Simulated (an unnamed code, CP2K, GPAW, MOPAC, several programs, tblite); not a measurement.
# What cheap methods get right for ZnSiP2

ZnSiP2 is computed with 11 methods, from the cheapest up to r2SCAN.

Method: no spin polarisation, static lattice; gaps from single points on the cell relaxed beforehand with r²SCAN, in MOPAC, tblite, CP2K, GPAW, the unnamed code (versions at each run).

4 further runs of the same task are left out: 4 set aside as unsound or not needed.

## (1) The starting structure

It takes space group P-4m2 (No. 115, tetragonal). The conventional cell has a = 3.722 Å, b = 3.722 Å, c = 5.448 Å, α = 90.00°, β = 90.00°, γ = 90.00°. Around Zn (site symmetry -4m2) lie 4 P at 2.33 Å. P (site symmetry 2mm) is surrounded by 2 Si at 2.28 Å and 2 Zn at 2.33 Å. Si (site symmetry -4m2) has 4 P at 2.28 Å as nearest neighbours.

Coordinates:

```xyz
4
Lattice="3.7218 0.0000 0.0000 0.0000 3.7218 0.0000 0.0000 0.0000 5.4480" Properties=species:S:1:pos:R:3 pbc="T T T"
Zn    0.0000    0.0000    0.0000
P     0.0000    1.8609    1.4041
Si    1.8609    1.8609    2.7240
P     1.8609    0.0000    4.0439
```

The structure type (II-IV-V2 ordering on zincblende lattice) is imposed and need not be the compound's stable one.

**Question.** The methods are PM6, PM7, GFN1-xTB (tblite), GFN2-xTB (tblite), PBE/DZVP, PBE/single-zeta, PBE/SZV, coarse PBE, GLLB-SC, PBE, r2SCAN. What gap does r2SCAN give on this cell, and which other methods (full PBE left aside) come nearest to r2SCAN and farthest in gap, volume and bulk modulus?

| quantity | value |
| --- | --- |
| r2SCAN | gap 0.99 eV, 18.87 Å³/atom, B₀ 95 GPa |
| gap: nearest and farthest of the other methods | PBE/single-zeta, coarse PBE (about 0.19 eV off); GFN2-xTB (tblite) (+1.08 eV) |
| volume: nearest and farthest of the other methods | PBE/DZVP (+2.7 %), PBE/SZV (+11.8 %) |
| bulk modulus: nearest and farthest of the other methods | PBE/DZVP (-9 %), GFN2-xTB (tblite) (-34 %) |

In words: For the gap (full PBE left aside), PBE/single-zeta, coarse PBE tie for nearest to r2SCAN; GFN2-xTB (tblite) is farthest. Among the 4 methods compared for the volume (full PBE left aside), PBE/DZVP is nearest to r2SCAN and PBE/SZV farthest. For the bulk modulus, of the 4 methods compared (full PBE left aside), PBE/DZVP comes nearest to r2SCAN and GFN2-xTB (tblite) is farthest. A minimal basis or a coarse cutoff and mesh shifts results by its own error, so closeness to r2SCAN can be chance. Cluster runs see only the k-points that fold onto the zone centre, so their gaps can miss the band edges. GLLB-SC is compared with its derivative discontinuity added. PM7, PM6 ended in an unphysical state and are left out of the comparison. No volume is given for PBE/single-zeta, coarse PBE, which can hide a larger miss. CPU times: 1.7 s (coarse PBE); r2SCAN itself, 26 s. r2SCAN is a yardstick, not the truth: it usually gives gaps below the measured ones.

Hardware for the timed runs behind this: 1 to 2 threads of Arm Neoverse V1. The hosts were shared, and the unnamed code was a development build.
